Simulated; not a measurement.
**Relaxing iridium (simple cubic)**

These are results of DFT, PBE, plane waves (420 eV) with PAW, scalar-relativistic, not measurements.

k-point mesh 13×13×13, Fermi-Dirac smearing 0.1 eV, no spin polarisation. Cell and atoms relax.

Starting structure:

```yaml
crystal:
  lattice:
    - [2.4815209647, 0.0, 0.0]
    - [0.0, 2.4815209647, 0.0]
    - [0.0, 0.0, 2.4815209647]
  atoms:
    - { symbol: Ir, position: [0.0, 0.0, 0.0] }
hamiltonian:
  xc: pbe
  pseudopotentials:
    kind: paw
    paw:
      Ir: "pseudopotentials/Ir.paw"
basis:
  ecutwfc: 420
  fft_grid_basis: typed
kpoints:
  mp_grid: { grid: [13, 13, 13], shift: [0, 0, 0] }
magnetization:
  spin_polarized: false
scf:
  occupations: { method: fermi_dirac, width: 0.1 }
relax:
  max_steps: 60
  f_tol: 0.01
  cell: {}
```

Question: The pressure at the start is 34.5 GPa. By how much does the volume change?

Answer: From 15.28 to 17.03 Å³ per atom, 11.4 %. The final cell has a = 2.573 Å.

Question: How much energy does the relaxation gain?

Answer: 168.5 meV per atom.

Path of the relaxation (the plane waves are chosen anew near the end, which can shift the energy a little):

| step | E − E(final) (meV/atom) | V (Å³/atom) | P (GPa) | max force (eV/Å) |
| --- | --- | --- | --- | --- |
| 0 | 168.48 | 15.281 | 34.48 | 0.000 |
| 1 | 15.98 | 17.627 | -7.81 | 0.000 |
| 2 | 1.21 | 17.141 | -1.63 | 0.000 |
| 3 | 0.56 | 17.018 | 0.11 | 0.000 |
| 4 | 0.56 | 17.026 | 0.00 | 0.000 |
| 5 | 0.00 | 17.026 | -0.03 | 0.000 |

Timing: the PBE relaxation behind this took 14 s on one thread (processor not recorded). The program was a development build.
